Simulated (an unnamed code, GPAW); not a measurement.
# C2 in line between two Ru chains: relaxation, then transmission at several levels, part 2 of 4

Wanted: T(E) of C2 in line between two Ru chains at a relaxed geometry in two programs, beside the unrelaxed structure.

GPAW 26.7.0 and the unnamed code; unnamed-code plane waves; relaxation of the junction with the lead ends held (the session's first sound run).

So far. Step 2 (Relaxing the atoms): The relaxation lowered the energy of the cell by 1.93 eV.

### Step 3. Plane waves, PBE

A plane-wave run comes first: its basis does not favour the atoms, so it serves as the reference for the orbital bases.

This step: unnamed-code plane waves; Landauer transmission by layers, zero bias (unnamed code).

File input.yaml:

```yaml
crystal:
  lattice:
    - [9.0, 0.0, 0.0]
    - [0.0, 9.0, 0.0]
    - [0.0, 0.0, 38.457]
  atoms:
    - { symbol: Ru, position: [0.5, 0.5, 0.0292534519] }
    - { symbol: Ru, position: [0.5, 0.5, 0.0877603557] }
    - { symbol: Ru, position: [0.5, 0.5, 0.1462672595] }
    - { symbol: Ru, position: [0.5, 0.5, 0.2047741634] }
    - { symbol: Ru, position: [0.5, 0.5, 0.2632810672] }
    - { symbol: Ru, position: [0.5, 0.5, 0.321787971] }
    - { symbol: Ru, position: [0.5738374099, 0.4735876815, 0.3793211543] }
    - { symbol: Ru, position: [0.4850599219, 0.5060085297, 0.4313536153] }
    - { symbol: C, position: [0.5269872432, 0.4909996245, 0.4831192801] }
    - { symbol: C, position: [0.5267242318, 0.4905518579, 0.5168606754] }
    - { symbol: Ru, position: [0.4848015986, 0.5059468677, 0.5686663496] }
    - { symbol: Ru, position: [0.5738390531, 0.4737616971, 0.6206525285] }
    - { symbol: Ru, position: [0.5, 0.5, 0.678212029] }
    - { symbol: Ru, position: [0.5, 0.5, 0.7367189328] }
    - { symbol: Ru, position: [0.5, 0.5, 0.7952258366] }
    - { symbol: Ru, position: [0.5, 0.5, 0.8537327405] }
    - { symbol: Ru, position: [0.5, 0.5, 0.9122396443] }
    - { symbol: Ru, position: [0.5, 0.5, 0.9707465481] }
kpoints:
  mp_grid: { grid: [1, 1, 2] }
hamiltonian:
  xc: pbe
scf:
  occupations: { method: fermi_dirac, width: 0.1 }
output:
  transmission:
    leads: [[0, 1]]
    e_range: [-2, 2]
    de: 0.025
    kmesh: [1, 1]
    reduced_basis: true
  write_potential: true
  write_density: true
  volumetric_format: npy
```

On the command line:

```console
$ dft run input.yaml --threads 4 --pin off --max-ram 8192MiB --backend cpu --events-out ev --progress --plain --runs-dir out
```

Numbers of over 12 decimals in the logs are rounded to 6 here.

What it wrote:

```text
[...]
Crystal: 18 atoms, lattice volume = 3115.017 Å³
Basis set: ecut = 420 eV, 60781 PW (Γ)
Bands: 159, of which v1, the nominal top of the filled ones, is band 132 counted from 1 (131 counted from 0)
Symmetry: 1 space group operations
[...]
k-points: 2
[...]
SCF iter   1: F=—  HF=-94493.931864 eV  |F-HF|=—  |Δ(HF+E_count)|=         —  Δρ=1.21e-2  dr2=3.92e1  ethr=1.77e-3  ⟨swp⟩=6.0  Hψ=1142  notcnv=0
[...]
SCF iter  11: F=-94493.600605 eV  HF=-94493.600605 eV  |F-HF|=6.02e-9  |Δ(HF+E_count)|=   1.24e-7  Δρ=6.77e-7  dr2=1.90e-8  ethr=3.79e-11  ⟨swp⟩=5.0  Hψ=679  notcnv=0
SCF 1 converged in 11 iterations: F = -94493.600605 eV  dr2 = 1.90e-8
[...]
transmission: 48 of 288 steps passed
transmission: 96 of 288 steps passed
[...]
transmission: 288 of 288 steps passed
WARN: The output density's exchange-correlation potential varies sharply where the density is thin. Do not read a vacuum level from v_tot or v_xc, or from such a field of the output density. On a cell that repeats whose density bears no net charge and no dipole along the vacuum's axis use v_es (v_loc + v_h of the components); under efield.dipole_correction with no amplitude use v_es + v_field, which holds any externa [...]
SCF converged after 11 iterations
Free energy (F): -94493.600605 eV
[...]
Internal energy: -94491.881338 eV  (E = F + TS)
E sigma→0 (E₀):  -94492.740971 eV
Entropy (-TS):   -1.719267 eV (-95.515 meV/atom)
Fermi energy:    -3.004098 eV
[...]
--- Band table (eV) ---
  k-point 0: bands = [... 128 lower, -3.1246, -3.0654, -3.0254, -3.0214, -3.0033, -2.9253, -2.9221, -2.8903, ... 23 higher]
  k-point 1: bands = [... 128 lower, -3.1699, -3.0310, -3.0167, -3.0059, -2.9799, -2.9670, -2.9566, -2.8751, ... 23 higher]
--- Transmission ---
  basis      : 717 plane waves across, 48 finite elements along
  points     : 1, standing for a mesh of 1 x 1
  filling    : by the input's occupations and mesh, since the crystals that have channels conduct as metals do. If one of these is a semiconductor, that mesh has misplaced its level
  energies   : 161 from -2.000000 to 2.000000 eV about the Fermi level, 0.025000 eV apart; the leads are filled to 0.000000 eV, and channels, transmission and decay are at 0.000000 eV
  crystal 0  : Ru1, at the sites [0, 1], period 2.2500 Å, over 27.00 Å; its Hamiltonian steps by up to 3.0 meV
    offset         : up to 0.0000 Å between an atom of the period and one for which it stands
    filled         : 11.9 meV under the level at which it is neutral
    channels       : 6.000000e0 a spin
    conductance    : 5.7388e14 S/m² at 300 K; may be off by some 0.0 % by where its bands' edges are placed, 0.0 % from the distance to neutral
  junction   : crystal 0 to crystal 0, 0.70 to 36.90 Å
    transmission   : 1.773503e0 a spin
    error estimate : 7.221107e-4 a spin from the reduction of the transverse basis, at the most 2.800618e-3 at 0.125000 eV
    conductance    : 1.6800e14 S/m² at 300 K (1.6801e14 on every other energy)
    error estimate : 0.0 % from the energy spacing and 0.0 % from band edges of the leads and from resonances (wavevectors taken as independent; lower de), 0.1 % from the reduction of the transverse basis, 0.5 % from the steps of its leads' Hamiltonians or their offsets (lay more layers), 1.1 % from the distance to neutral
    resistance     : 4.2097e-3 Ω µm² beyond half of each lead's own
```

The job ended after 2 min (4 threads of AMD EPYC 7R13 (Zen 3), shared host; peak memory 4.7 GiB).

Reading the cycles: dr2 is the Hartree energy of the density residual (eV), the measure of convergence; HF is the Harris–Foulkes estimate of the energy, which meets the free energy F at convergence.

This step gave:

```yaml
free_energy: -94493.6006 eV
lead_level: 0 eV from the Fermi level
transmission_at_the_fermi_level_one_spin: 1.774
open_channels_of_the_lead_at_the_fermi_level_one_spin: 6
step_of_the_potential_along_the_lead: 3 meV
offset_of_the_lead: 0 Å
filling_of_the_lead_less_its_bulk_value_in_size: 11.9 meV
conductance: 1.756 G₀
```

One spin. Transmission, zone mean against energy, zero at the Fermi level:

energy (eV), transmission, zone mean and a bar:
```
   -2.000       2.27 ##############################
   -1.900       2.14 ############################
   -1.800       1.82 #######################
   -1.700       1.52 ###################
   -1.600       1.31 ################
   -1.500       1.16 ##############
   -1.400       1.06 #############
   -1.300       1.06 #############
   -1.200       1.01 ############
   -1.100       0.99 ############
   -1.000       0.94 ###########
   -0.900       0.89 ##########
   -0.800       0.88 ##########
   -0.700       0.90 ##########
   -0.600       0.97 ###########
   -0.500       1.15 ##############
   -0.400       1.53 ###################
   -0.300       1.90 #########################
   -0.275       1.92 #########################
   -0.200       1.90 #########################
   -0.100       1.86 ########################
    0.000       1.77 #######################
    0.100       1.54 ####################
    0.200       1.13 ##############
    0.300       1.38 #################
    0.400       1.57 ####################
    0.500       1.76 #######################
    0.600       1.85 ########################
    0.700       1.78 #######################
    0.800       1.55 ####################
    0.900       1.23 ###############
    1.000       0.94 ###########
    1.100       0.72 ########
    1.200       0.56 ######
    1.300       0.45 ####
    1.400       0.37 ###
    1.500       0.31 ##
    1.600       0.27 #
    1.700       0.23 #
    1.800       0.21 #
    1.900       0.19 
    2.000       0.17
```

One spin. Table of open channels, zone mean by energy, zero at the Fermi level:

| energy (eV) | open channels, zone mean |
| --- | --- |
| -2.000 | 3 |
| -1.900 | 3 |
| -1.800 | 3 |
| -1.700 | 3 |
| -1.600 | 3 |
| -1.500 | 3 |
| -1.400 | 3 |
| -1.300 | 5 |
| -1.200 | 5 |
| -1.100 | 6 |
| -1.000 | 6 |
| -0.900 | 6 |
| -0.800 | 6 |
| -0.700 | 6 |
| -0.600 | 6 |
| -0.500 | 6 |
| -0.400 | 6 |
| -0.300 | 6 |
| -0.200 | 6 |
| -0.100 | 6 |
| 0.000 | 6 |
| 0.100 | 6 |
| 0.200 | 6 |
| 0.300 | 4 |
| 0.400 | 4 |
| 0.500 | 4 |
| 0.600 | 4 |
| 0.700 | 4 |
| 0.800 | 4 |
| 0.900 | 4 |
| 1.000 | 4 |
| 1.100 | 4 |
| 1.200 | 4 |
| 1.300 | 4 |
| 1.400 | 4 |
| 1.500 | 4 |
| 1.600 | 4 |
| 1.700 | 4 |
| 1.800 | 3 |
| 1.900 | 3 |
| 2.000 | 3 |

Crystal 0, spin -, k parallel (0, 0); distinct values, listed up to 1.5 1/Å. Table of Im kz of the slowest decaying states by energy, zero at the Fermi level:

```
energy (eV)  decay 1 (Å⁻¹)  decay 2 (Å⁻¹)  decay 3 (Å⁻¹)  decay 4 (Å⁻¹)
     -2.000          0.500          0.608          0.609           1.26
     -1.800          0.436          0.518          0.519           1.24
     -1.600          0.360          0.402          0.403           1.22
     -1.400          0.222          0.223          0.262           1.20
     -1.200         0.0927           1.17           1.18           1.25
     -1.000           1.15           1.15           1.22           1.33
     -0.800           1.13           1.13           1.20           1.31
     -0.600           1.11           1.11           1.18           1.29
     -0.400           1.08           1.08           1.16           1.27
     -0.200           1.06           1.06           1.13           1.25
      0.000           1.03           1.03           1.11           1.22
      0.200           1.01           1.01           1.09           1.20
      0.400          0.281          0.281          0.982          0.982
      0.600          0.394          0.394          0.956          0.956
      0.800          0.473          0.473          0.929          0.929
      1.000          0.535          0.535          0.901          0.902
      1.200          0.586          0.586          0.873          0.873
      1.400          0.630          0.630          0.844          0.845
      1.600          0.667          0.815          0.815          0.897
      1.800         0.0971          0.700          0.700          0.785
      2.000          0.186          0.729          0.729          0.755
```

Crystal 0, spin -, k parallel (0, 0). Table of Re kz of states that move upwards by energy, zero at the Fermi level:

```csv
energy (eV),channel 1 (Å⁻¹),channel 2 (Å⁻¹),channel 3 (Å⁻¹),channel 4 (Å⁻¹),channel 5 (Å⁻¹),channel 6 (Å⁻¹)
-2.000,-0.758,-0.757,0.629,-,-,-
-1.800,-0.721,-0.720,0.651,-,-,-
-1.600,-0.686,-0.685,0.673,-,-,-
-1.400,-0.652,-0.651,0.696,-,-,-
-1.200,-0.618,-0.617,0.264,0.265,0.719,-
-1.000,-0.585,-0.585,0.227,0.445,0.446,0.743
-0.800,-0.553,-0.553,0.333,0.581,0.582,0.767
-0.600,-0.521,-0.521,0.411,0.702,0.702,0.792
-0.400,-0.490,-0.489,0.476,0.818,0.819,0.820
-0.200,-0.459,-0.458,0.531,0.848,0.939,0.939
0.000,-0.428,-0.427,0.580,0.878,1.08,1.08
0.200,-0.396,-0.396,0.623,0.911,1.32,1.32
0.400,-0.365,-0.364,0.661,0.946,-,-
0.600,-0.333,-0.333,0.696,0.984,-,-
0.800,-0.301,-0.301,0.727,1.03,-,-
1.000,-0.269,-0.268,0.756,1.07,-,-
1.200,-0.236,-0.235,0.782,1.12,-,-
1.400,-0.201,-0.201,0.807,1.18,-,-
1.600,-0.166,-0.165,0.831,1.26,-,-
1.800,-0.128,-0.127,0.853,-,-,-
2.000,-0.0874,-0.0864,0.874,-,-,-
```

The electrostatic potential energy of an electron (with the applied field's), less the Fermi level, planar mean oscillates, so the rows of the table below give means over windows of 2.28 Å about each position, cut where the curve ends. Its first 14 maxima inside the range that stand out by 2 % of the span (Å: eV): 2.3: 4.62, 4.6: 4.60, 6.7: 4.60, 9.0: 4.62, 11.3: 4.56, 13.5: 4.47, 15.5: 4.23, 17.8: 4.91, 19.2: 4.99, 20.7: 4.91, 22.9: 4.22, 24.9: 4.47, 27.2: 4.56, 29.5: 4.62. Its first 14 minima: 1.1: 2.45, 3.4: 2.46, 5.6: 2.46, 7.8: 2.45, 10.1: 2.44, 12.4: 2.38, 14.5: 2.37, 16.5: 2.40, 18.5: 4.25, 19.9: 4.25, 21.9: 2.40, 23.9: 2.37, 26.1: 2.38, 28.3: 2.44.

Table of electrostatic potential energy of an electron (with the applied field's), less the Fermi level, planar mean by z; means over each step:

```
z (Å)  electrostatic potential energy of an electron (with the applied field's), less the Fermi level, planar mean (eV)
 1.14                                                                                                              3.61
 3.42                                                                                                              3.61
 5.70                                                                                                              3.60
 7.98                                                                                                              3.61
10.26                                                                                                              3.59
12.54                                                                                                              3.52
14.82                                                                                                              3.41
17.10                                                                                                              3.70
19.38                                                                                                              4.56
21.66                                                                                                              3.60
23.94                                                                                                              3.46
26.22                                                                                                              3.53
28.50                                                                                                              3.59
30.78                                                                                                              3.60
33.06                                                                                                              3.60
35.34                                                                                                              3.61
37.62                                                                                                              3.38
```

The valence density, planar mean oscillates, so the rows of the table below give means over windows of 2.28 Å about each position, cut where the curve ends. Its first 14 maxima inside the range that stand out by 2 % of the span (Å: e/Å³): 1.1: 0.175, 3.4: 0.174, 5.6: 0.173, 7.8: 0.174, 10.1: 0.176, 12.4: 0.175, 14.5: 0.174, 16.5: 0.174, 18.9: 0.0399, 21.9: 0.174, 23.9: 0.174, 26.1: 0.175, 28.3: 0.176, 30.6: 0.174. Its first 14 minima: 2.3: 0.0257, 4.6: 0.0259, 6.7: 0.0258, 9.0: 0.0259, 11.3: 0.0255, 13.5: 0.0264, 15.5: 0.0347, 17.7: 0.0224, 20.8: 0.0224, 22.9: 0.0348, 24.9: 0.0263, 27.2: 0.0255, 29.5: 0.0259, 31.8: 0.0258.

The valence density, planar mean by z; means over each step:

```csv
z (Å),"valence density, planar mean (e/Å³)"
1.14,0.0870
3.42,0.0870
5.70,0.0870
7.98,0.0870
10.26,0.0870
12.54,0.0873
14.82,0.0914
17.10,0.0843
19.38,0.0376
21.66,0.0863
23.94,0.0889
26.22,0.0872
28.50,0.0871
30.78,0.0870
33.06,0.0871
35.34,0.0871
37.62,0.101
```

T at the Fermi level is 1.77 of 6 open channels a spin.

(Continued in part 3 of 4.)

[Logs are printed without paths, hosts, clocks, repeated set-up lines and the standing remarks that a program may print on its own settings, such as how far it seeks lower states.]

[Hosts, paths, dates, database ids (printed as entryN), source tags and the programs' standing remarks are cut or masked in the printed files.]
